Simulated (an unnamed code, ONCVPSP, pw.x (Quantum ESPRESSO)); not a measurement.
Sn (Z = 50): does the ONCV potential hold in the solid?

ONCVPSP 4.0.1.1 (patched build) input, shortened (lines: element, Z, core and valence counts, functional; n l f; lmax; l rc ep ncon nbas qcut; lloc lpopt rc5 dvloc0; l nproj debl; icmod fcfact rcfact), PBE, scalar-relativistic:

```
  Sn 50.00    9    1        4      upf
    1    0    2.00
    2    0    2.00
    2    1    6.00
    3    0    2.00
    3    1    6.00
    3    2   10.00
    4    0    2.00
    4    1    6.00
    4    2   10.00
    5    0    2.00
    2
    0    2.10    0.00    4    7    3.00
    1    1.90    0.15    4    8    4.90
    2    1.90    0.38    4    8    4.90
    1    5    1.90    0.00
    0    2    3.90
    1    0    2.20
    2    2    4.00
    2    0.20    0.75
```

In the p channel the program set the typed energies aside and used 0.050 Ha.

Crystal test: bcc Sn in pw.x 7.5, no spin, 12³ k-points, Fermi–Dirac smearing 0.01 Ry, cutoffs 60/240 Ry. The lattice is a test structure that the element need not adopt, and mesh and smearing are coarse.

pw.x input:

```
&control
  calculation='scf', prefix='x', pseudo_dir='./', outdir='./tmp', tstress=.true., disk_io='low'
/
&system
  ibrav=0, nat=1, ntyp=1, ecutwfc=60, ecutrho=240, nbnd=9,
  occupations='smearing', smearing='fd', degauss=0.01
/
&electrons
  conv_thr=1e-09, mixing_beta=0.4, electron_maxstep=70
/
ATOMIC_SPECIES
Sn 1.0 Sn.UPF
CELL_PARAMETERS angstrom
  -1.90809107 1.90809107 1.90809107
  1.90809107 -1.90809107 1.90809107
  1.90809107 1.90809107 -1.90809107
ATOMIC_POSITIONS crystal
Sn 0.0000 0.0000 0.0000
K_POINTS automatic
12 12 12 0 0 0
```

```bash
pw.x < Sn.scf.in > Sn.scf.out
```

Task: How does the run end?

Result: It converges; the pressure is -4.34 GPa against -0.26 GPa from all-electron LAPW. This is a poor potential for the solid. The log shows:

```
     iteration #  1     ecut=    60.00 Ry     beta= 0.40
     total energy              =      -7.93624901 Ry
     estimated scf accuracy    <       0.19562566 Ry
     iteration #  2     ecut=    60.00 Ry     beta= 0.40
     total energy              =      -7.91609970 Ry
     estimated scf accuracy    <       0.06399777 Ry
     iteration #  3     ecut=    60.00 Ry     beta= 0.40
     total energy              =      -7.91963523 Ry
     estimated scf accuracy    <       0.00014326 Ry
     iteration #  4     ecut=    60.00 Ry     beta= 0.40
     c_bands:  5 eigenvalues not converged
     c_bands:  1 eigenvalues not converged
     c_bands:  1 eigenvalues not converged
     c_bands:  1 eigenvalues not converged
     [... 32 repeated lines left out ...]
     total energy              =      -7.92027106 Ry
     estimated scf accuracy    <       0.00002088 Ry
     [... 2 iterations left out ...]
     iteration #  7     ecut=    60.00 Ry     beta= 0.40
     total energy              =      -7.92027592 Ry
     estimated scf accuracy    <       0.00000006 Ry
     iteration #  8     ecut=    60.00 Ry     beta= 0.40
     total energy              =      -7.92027594 Ry
     estimated scf accuracy    <       0.00000002 Ry
     iteration #  9     ecut=    60.00 Ry     beta= 0.40
     total energy              =      -7.92027594 Ry
     estimated scf accuracy    <          1.8E-09 Ry
     iteration # 10     ecut=    60.00 Ry     beta= 0.40
     the Fermi energy is     6.1722 ev
!    total energy              =      -7.92027595 Ry
     estimated scf accuracy    <          6.4E-11 Ry
     smearing contrib. (-TS)   =      -0.00259227 Ry
     The total energy is F=E-TS. E is the sum of the following terms:
     one-electron contribution =       3.25012527 Ry
     hartree contribution      =       0.05420938 Ry
     xc contribution           =      -3.14777309 Ry
     ewald contribution        =      -8.07424525 Ry
     convergence has been achieved in  10 iterations
          total   stress  (Ry/bohr**3)                   (kbar)     P=      -43.43
```

Run time: one of the runs behind this, made with ONCVPSP, took 4.6 s on one thread of Arm Neoverse N1. Launch command: `oncvpsp.x < Sn.dat > Sn.out`. The host was shared with other jobs, which can slow a run.
